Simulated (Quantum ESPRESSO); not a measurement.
Something may be wrong with this Quantum ESPRESSO 7.5 calculation of PtSe.

pw.in

```
&CONTROL
  calculation = 'scf'
  prefix = 'pwscf'
  outdir = './tmp'
  pseudo_dir = './pseudo'
  tprnfor = .true.
  tstress = .true.
  disk_io = 'low'
/
&SYSTEM
  ibrav = 0
  nat = 2
  ntyp = 2
  ecutwfc = 5
  ecutrho = 32
  nbnd = 14
  occupations = 'smearing'
  smearing = 'fd'
  degauss = 0.00367493
/
&ELECTRONS
  conv_thr = 4d-10
  electron_maxstep = 80
  mixing_beta = 0.5
/
ATOMIC_SPECIES
Pt   195.0840 Pt.LDA_PW-JTH.UPF
Se    78.9710 Se.LDA_PW-JTH.UPF
CELL_PARAMETERS angstrom
   0.0000000000    3.0374472300    3.0374472300
   3.0374472300    0.0000000000    3.0374472300
   3.0374472300    3.0374472300    0.0000000000
ATOMIC_POSITIONS crystal
Pt     0.0005450000   -0.0039620000    0.0037080000
Se     0.2500910000    0.2532500000    0.2480720000
K_POINTS automatic
6 6 6 0 0 0
```

Potentials or basis: JTH 2.0 LDA.

Launch:

```console
$ OMP_NUM_THREADS=1 pw.x -in pw.in > pw.out
```

pw.out:

```text
This program is part of the open-source Quantum ESPRESSO suite
     for quantum simulation of materials; please cite
         "P. Giannozzi et al., J. Phys.:Condens. Matter 21 395502 (2009);
         "P. Giannozzi et al., J. Phys.:Condens. Matter 29 465901 (2017);
         "P. Giannozzi et al., J. Chem. Phys. 152 154105 (2020);
     in publications or presentations arising from this work. More details at

     file Pt.LDA_PW-JTH.UPF: wavefunction(s)  6S 0S 6P 0P 5D 0D renormalized
     file Se.LDA_PW-JTH.UPF: wavefunction(s)  0S 4P 0P renormalized

     G-vector sticks info
     --------------------
     sticks:   dense  smooth     PW     G-vecs:    dense   smooth      PW
     Sum         151      85     37                 1139      537     169

     Using Slab Decomposition

     bravais-lattice index     =            0
     lattice parameter (alat)  =       8.1175  a.u.
     unit-cell volume          =     378.2273 (a.u.)^3
[... 145 lines left out ...]
     ethr =  8.49E-12,  avg # of iterations =  2.0

     End of self-consistent calculation

     Number of k-points >= 100: set verbosity='high' to print the bands.

     the Fermi energy is     5.0424 ev

!    total energy              =    -906.47484291 Ry
     total all-electron energy =      -906.474843 Ry
     estimated scf accuracy    <          2.3E-11 Ry
     smearing contrib. (-TS)   =      -0.00122079 Ry
     internal energy E=F+TS    =    -906.47362212 Ry

     The total energy is F=E-TS. E is the sum of the following terms:
     one-electron contribution =       0.35066604 Ry
     hartree contribution      =      10.97133235 Ry
     xc contribution           =     -20.14379545 Ry
     ewald contribution        =     -62.69677124 Ry
     one-center paw contrib.   =    -834.95505383 Ry

     convergence has been achieved in  10 iterations

     Forces acting on atoms (cartesian axes, Ry/au):

     atom    1 type  1   force =    -0.00152279    0.00548473   -0.00596877
     atom    2 type  2   force =     0.00152279   -0.00548473    0.00596877

     Total force =     0.011664     Total SCF correction =     0.000002

     Computing stress (Cartesian axis) and pressure

          total   stress  (Ry/bohr**3)                   (kbar)     P=    -2631.94
  -0.01789143   0.00000915  -0.00000819        -2631.92        1.35       -1.20
   0.00000915  -0.01789161   0.00000039            1.35    -2631.95        0.06
  -0.00000819   0.00000039  -0.01789163           -1.20        0.06    -2631.95

=------------------------------------------------------------------------------=
   JOB DONE.
=------------------------------------------------------------------------------=
```

Task: Diagnose the run.

Result: The calculation finished and met its thresholds. The input holds a flaw that was put in on purpose: cutoff far too low (ecut_scale = 0.15). The program doesn't stop on it, so the numbers can't be trusted though the run ends normally.

Run time: the Quantum ESPRESSO run behind this (2 atoms in its input) took 4.8 s of wall time on one thread of Arm Neoverse N1. The host was shared with other jobs, which can slow a run.
